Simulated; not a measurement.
Computed with DFT PBE, scalar-relativistic, plane waves, PAW. All cells share a 420 eV cutoff and Γ-centred k meshes spaced at most about 0.3 Å⁻¹ (about 0.25 or finer for metals, 2π included). Spin is collinear.

These are static total energies at zero pressure.

Two relaxed structures of ZnAuC₄N₄:

1. (parallel moments up to 0.4 μB)

```yaml
crystal:
  lattice:
    - [6.13368, 0.00000, 0.00000]
    - [0.00000, 6.13368, 0.00000]
    - [0.00000, 0.00000, 6.13368]
  atoms:
    - { symbol: Zn, position: [0.00000, 0.00000, 0.00000] }
    - { symbol: C, position: [0.18878, 0.18878, 0.18878] }
    - { symbol: C, position: [0.18878, 0.81122, 0.81122] }
    - { symbol: C, position: [0.81122, 0.18878, 0.81122] }
    - { symbol: C, position: [0.81122, 0.81122, 0.18878] }
    - { symbol: Au, position: [0.50000, 0.50000, 0.50000] }
    - { symbol: N, position: [0.29852, 0.29852, 0.29852] }
    - { symbol: N, position: [0.29852, 0.70148, 0.70148] }
    - { symbol: N, position: [0.70148, 0.29852, 0.70148] }
    - { symbol: N, position: [0.70148, 0.70148, 0.29852] }
```

2. (parallel moments up to 0.3 μB)

```yaml
crystal:
  lattice:
    - [6.02844, 0.00000, 0.00000]
    - [0.00000, 6.02844, 0.00000]
    - [0.00000, 0.00000, 6.02844]
  atoms:
    - { symbol: Zn, position: [0.50000, 0.50000, 0.50000] }
    - { symbol: C, position: [0.20036, 0.20036, 0.20036] }
    - { symbol: C, position: [0.20036, 0.79964, 0.79964] }
    - { symbol: C, position: [0.79964, 0.20036, 0.79964] }
    - { symbol: C, position: [0.79964, 0.79964, 0.20036] }
    - { symbol: Au, position: [0.00000, 0.00000, 0.00000] }
    - { symbol: N, position: [0.31209, 0.31209, 0.31209] }
    - { symbol: N, position: [0.31209, 0.68791, 0.68791] }
    - { symbol: N, position: [0.68791, 0.31209, 0.68791] }
    - { symbol: N, position: [0.68791, 0.68791, 0.31209] }
```

Question: Which arrangement of the elements on these sites is preferred, and by what margin?

Answer: Cell 2 is lower, by 149 meV/atom. The two share one framework of sites and differ in which element sits where. Cell 1 has space group P-43m (No. 215), 23.1 Å³/atom and no gap on its mesh; cell 2 has space group P-43m (No. 215), 21.9 Å³/atom and no gap. The shortest distance is 1.17 Å (C–N) in cell 1 and 1.17 Å (C–N) in cell 2. The denser one is the lower, and pressure would at first widen the difference. Even the lower one lies +0.54 eV/atom against the reference forms of the elements (uncorrected), so neither is stable at this level. In cell 1, Zn is surrounded by 4 C at 2.01 Å; C is surrounded by 1 N at 1.17 Å and 1 Zn at 2.01 Å; Au is surrounded by 4 N at 2.14 Å; N is surrounded by 1 C at 1.17 Å and 1 Au at 2.14 Å. In cell 2, Zn is surrounded by 4 N at 1.96 Å; C has 1 N at 1.17 Å and 1 Au at 2.09 Å; Au is surrounded by 4 C at 2.09 Å; N is surrounded by 1 C at 1.17 Å and 1 Zn at 1.96 Å. Both come from invented guesses.

These runs have no spin–orbit coupling, which can matter for Au. The magnetic state reached may not be the lowest. Cells relaxed within their symmetry can be saddle points.
